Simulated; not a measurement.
An input:

```yaml
crystal:
  lattice:
    - [0.0, 2.7782605058, 2.7782605058]
    - [2.7782605058, 0.0, 2.7782605058]
    - [2.7782605058, 2.7782605058, 0.0]
  atoms:
    - { symbol: Os, position: [0.125, 0.125, 0.125] }
    - { symbol: Os, position: [0.875, 0.875, 0.875] }
hamiltonian:
  xc: pbe
  pseudopotentials:
    kind: paw_fr
    paw:
      Os: "pseudopotentials/Os.paw"
basis:
  ecutwfc: 420
  fft_grid_basis: typed
kpoints:
  mp_grid: { grid: [10, 10, 10], shift: [0, 0, 0] }
magnetization:
  noncollinear: true
  spin_orbit: true
scf:
  occupations: { method: fermi_dirac, width: 0.1 }
```

Terminal output

```
Engine: dft, x86_64-unknown-linux-gnu
Pseudopotentials: kind: paw_fr
Pseudopotential: Os, paw_fr, valence charge 16, recommended cutoff 420 eV (normal) 
Functional definition: PBE
  parameter kappa = 0.804
  parameter beta = 0.06672455060314922
  exchange = pbe_x(kappa = kappa, mu = beta*pi^2/3)
  correlation = pbe_c(beta = beta)
non-collinear run that drives no moment, with spin-orbit: no starting moment large enough to seed its density (crystal.atoms[].spin), no starting occupations that ask for one, no magnetisation constraint and no magnetic field, so the semilocal B_xc is pinned to zero
Crystal: 2 atoms, lattice volume = 42.889 Å³
Basis set: ecut = 420 eV, 869 PW (Γ)
Bands: 40, of which v1, the nominal top of the filled ones, is band 32 counted from 1 (31 counted from 0)
Symmetry: 48 space group operations + 48 with time reversal
Magnetic group: BNS 227.129 (UNI 1631), of the structure as read, at distance tolerance 3.5e-5 Å
k-points: 47 of 1000
Projection manifold: j_resolved (fully-relativistic pseudo-atomic orbitals)
Non-local potential: Os, projectors of the file, l = 0: 3, l = 1: 4, l = 2: 4, l = 3: 2
PAW form: soft (Blöchl's): semilocal exchange-correlation on the pseudo side does not see the compensation charge
PAW one-centre angular grid: Os, 590 points (default); XC on 64 Gauss nodes
Initial density: superposition of atomic densities (chi_scale 0.1, normalization cell)
Initial wavefunctions: pseudopotential atomic-orbital guess
Functional: x = pbe(κ = 0.804, μ = 0.2195149727645171), c = pbe(β = 0.06672455060314922)
SCF iter   1: F=—  HF=-22825.244097 eV  |F-HF|=—  |Δ(HF+E_count)|=         —  Δρ=5.01e-2  dr2=6.49e-1  dr2_m=0.00e0 (ungated)  ethr=3.10e-3  |M|=0.00e0 ∫|m|=0.00e0 μB  |m|>n=0.0e0 m-floor=0.0e0 τ_xc=0.0e0  β_m=0.30  ⟨swp⟩=6.1  Hψ=4111  notcnv=0  defer=2
spin=Noncollinear: Kerker preconditioning applied to the charge; magnetization (m_x, m_y, m_z) channels mix plain (no charge-response kernel on spin).
SCF iter   2: F=—  HF=-22825.191386 eV  |F-HF|=—  |Δ(HF+E_count)|=   5.27e-2  Δρ=3.88e-2  dr2=4.05e-1  dr2_m=0.00e0 (ungated)  ethr=2.03e-3  |M|=0.00e0 ∫|m|=0.00e0 μB  |m|>n=0.0e0 m-floor=0.0e0 τ_xc=0.0e0  β_m=0.63  ⟨swp⟩=1.0  Hψ=1129  notcnv=0
SCF iter   3: F=—  HF=-22825.099804 eV  |F-HF|=—  |Δ(HF+E_count)|=   9.16e-2  Δρ=4.14e-3  dr2=1.26e-2  dr2_m=0.00e0 (ungated)  ethr=1.27e-3  |M|=0.00e0 ∫|m|=0.00e0 μB  |m|>n=0.0e0 m-floor=0.0e0 τ_xc=0.0e0  β_m=0.82  ⟨swp⟩=2.9  Hψ=1641  notcnv=0
SCF iter   4: F=—  HF=-22825.098123 eV  |F-HF|=—  |Δ(HF+E_count)|=   1.68e-3  Δρ=2.03e-3  dr2=1.55e-3  dr2_m=0.00e0 (ungated)  ethr=3.94e-5  |M|=0.00e0 ∫|m|=0.00e0 μB  |m|>n=0.0e0 m-floor=0.0e0 τ_xc=0.0e0  β_m=0.90  ⟨swp⟩=2.2  Hψ=1425  notcnv=0
SCF iter   5: F=—  HF=-22825.098166 eV  |F-HF|=—  |Δ(HF+E_count)|=   4.27e-5  Δρ=6.64e-4  dr2=2.37e-4  dr2_m=0.00e0 (ungated)  ethr=4.84e-6  |M|=0.00e0 ∫|m|=0.00e0 μB  |m|>n=0.0e0 m-floor=0.0e0 τ_xc=0.0e0  β_m=0.95  ⟨swp⟩=2.6  Hψ=1733  notcnv=0
SCF iter   6: F=—  HF=-22825.098302 eV  |F-HF|=—  |Δ(HF+E_count)|=   1.36e-4  Δρ=1.26e-4  dr2=5.68e-6  dr2_m=0.00e0 (ungated)  ethr=7.42e-7  |M|=0.00e0 ∫|m|=0.00e0 μB  |m|>n=0.0e0 m-floor=0.0e0 τ_xc=0.0e0  β_m=0.97  ⟨swp⟩=2.0  Hψ=1319  notcnv=0
SCF iter   7: F=—  HF=-22825.098313 eV  |F-HF|=—  |Δ(HF+E_count)|=   1.16e-5  Δρ=1.86e-5  dr2=8.15e-8  dr2_m=0.00e0 (ungated)  ethr=3.13e-10  |M|=0.00e0 ∫|m|=0.00e0 μB  |m|>n=0.0e0 m-floor=0.0e0 τ_xc=0.0e0  β_m=0.99  ⟨swp⟩=1.6  Hψ=2660  notcnv=0
SCF iter   8: F=-22825.098314 eV  HF=-22825.098314 eV  |F-HF|=3.48e-9  |Δ(HF+E_count)|=   2.80e-7  Δρ=2.56e-6  dr2=1.83e-9  dr2_m=0.00e0 (ungated)  ethr=2.55e-10  |M|=0.00e0 ∫|m|=0.00e0 μB  |m|>n=0.0e0 m-floor=0.0e0 τ_xc=0.0e0  ⟨swp⟩=1.0  Hψ=2465  notcnv=0
SCF 1 converged in 8 iterations: F = -22825.098314 eV  dr2 = 1.83e-9
SCF converged after 8 iterations
Magnetization: |M| = 0.0000 μB,  M = (+0.0000, +0.0000, +0.0000) μB
Absolute magnetization: 0.0000 μB (∫|m|)
  site 0: m = (+0.0000, +0.0000, +0.0000) μB, |m| = 0.0000 μB  (R = 0.99 Å)
  site 1: m = (+0.0000, +0.0000, +0.0000) μB, |m| = 0.0000 μB  (R = 0.99 Å)
Free energy (F): -22825.098314 eV
Harris-Foulkes:  -22825.098314 eV  (|F-HF|=3.48e-9)
Internal energy: -22825.040869 eV  (E = F + TS)
E sigma→0 (E₀):  -22825.069591 eV
Entropy (-TS):   -0.057445 eV (-28.723 meV/atom)
Fermi energy:    15.217895 eV
--- Per-component energies (eV) ---
  E_band       = -464.173310
  E_kinetic    = 1118.765134
  E_local      = -2916.540686  (includes V_loc(G=0)·N_el)
  E_nonlocal   = -17.155548
  E_hartree    = 1163.111489
  E_xc         = -529.278359
  E_vxc        = -562.682600  (∫ρ·V_xc dr)
  E_paw        = -18070.231212  (= ΣΔE_a)
  E_vpaw       = -412.784461  (= ΣTr[D̂ρ^β])
  E_aug_tail   = -0.000118  (compensation charges beyond the density's cutoff)
  E_ewald      = -3573.711568
  E_smearing   = -0.057445  (= −TS)
  E_closure    = 0.000000  (closes the sum)
  Σ components = -22825.098314   (vs F -22825.098314, Δ=0.00e0)
```

Launched by

```sh
dft run input.yaml --threads 1 --pin off --max-ram 3584MiB --backend cpu --events-out ev --progress --plain --runs-dir out
```

On 1 thread of Intel(R) Xeon(R) Platinum 8259CL CPU @ 2.50GHz (Skylake/Cascade Lake) (shared host) this took about 16 s of wall time and 16 s of CPU time.
